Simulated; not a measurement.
The guess for GaSb₃ was made by a generator: random cell by space group and Wyckoff sites (Cmcm, No. 63). Lengths were set from tabulated atomic sizes, so they are only a guess.

```yaml
crystal:
  lattice:
    - [4.77652, -3.17565, 0.00000]
    - [4.77652, 3.17565, 0.00000]
    - [0.00000, 0.00000, 7.77689]
  atoms:
    - { symbol: Ga, position: [0.50000, 0.50000, 0.00000] }
    - { symbol: Ga, position: [0.50000, 0.50000, 0.50000] }
    - { symbol: Sb, position: [0.76334, 0.76334, 0.00000] }
    - { symbol: Sb, position: [0.23666, 0.23666, 0.50000] }
    - { symbol: Sb, position: [0.23666, 0.23666, 0.00000] }
    - { symbol: Sb, position: [0.76334, 0.76334, 0.50000] }
    - { symbol: Sb, position: [0.20795, 0.79205, 0.25000] }
    - { symbol: Sb, position: [0.79205, 0.20795, 0.75000] }
```

Level of theory: DFT PBE, scalar-relativistic, plane waves, PAW. Cutoff 420 eV, Gaussian smearing, Γ-centred meshes. Cell and atoms relax first on a coarse mesh, the cell is then made exact in the group found at 0.06 to 0.08 Å, and last on a converged mesh; the steps can't lower the symmetry of their start. No spin polarisation.

A guess keeps its type if space group and coordination stay and the shape of the cell changes little (axis ratios within about 15 %, angles within 6°); the volume may change.

Q: Does it keep its structure type, or change into something else?

A: It doesn't keep its type. The symmetry goes from Cmcm (No. 63) to Cmmm (No. 65), and the primitive cell from 8 to 4 atoms. The volume per atom shrinks by 6.6 %, from 29.5 to 27.5 Å³. The shortest distance goes from 2.52 Å (Ga–Sb) to 2.88 Å (Ga–Sb). Counting neighbours within 15 % of an atom's shortest distance, the start has Ga 4, Sb 1/2 and the end Ga 4, Sb 7/10. In detail, at the end Ga has 2 Sb at 2.88 Å, 2 Ga at 3.19 Å and 4 Sb at 3.40 Å; Sb on a site of symmetry m2m has 1 Ga at 2.88 Å, 2 Sb at 3.00 Å and 4 Sb at 3.19–3.29 Å; Sb on a site of symmetry mmm has 6 Sb at 3.19–3.29 Å and 4 Ga at 3.40 Å.

```xyz
4
Lattice="2.9986 -5.7529 0.0000 2.9986 5.7529 0.0000 0.0000 0.0000 3.1930" Properties=species:S:1:pos:R:3 pbc="T T T"
Ga    2.9986    0.0000    0.0000
Sb    2.9986    2.8808    0.0000
Sb    2.9986   -2.8808    0.0000
Sb    0.0000    0.0000    1.5965
```

The last run used an 8×8×10 mesh (in the run's order of axes) for its 4-atom cell and Gaussian smearing of 0.10 eV. These runs have no spin–orbit coupling, which can matter for Sb. Symmetry constrained the relaxation, so the result can be a saddle point. Another cell of the same search, in Im-3m, lies 86 meV/atom lower, so this cell isn't the stable form at this level.

In counts of neighbours, a slash parts the counts of unlike sites.

Timing: 3 of the runs behind this (PBE cell relaxation; inputs of 4 to 8 atoms) took 26 s to 3.7 min of wall time each, on one thread of Arm Neoverse V2. Launch command: `dft run input.yaml --threads 1 --pin off --max-ram 2560MiB --backend cpu --events-out ev --progress --plain --runs-dir out`. The hosts were shared, and the program was a development build.
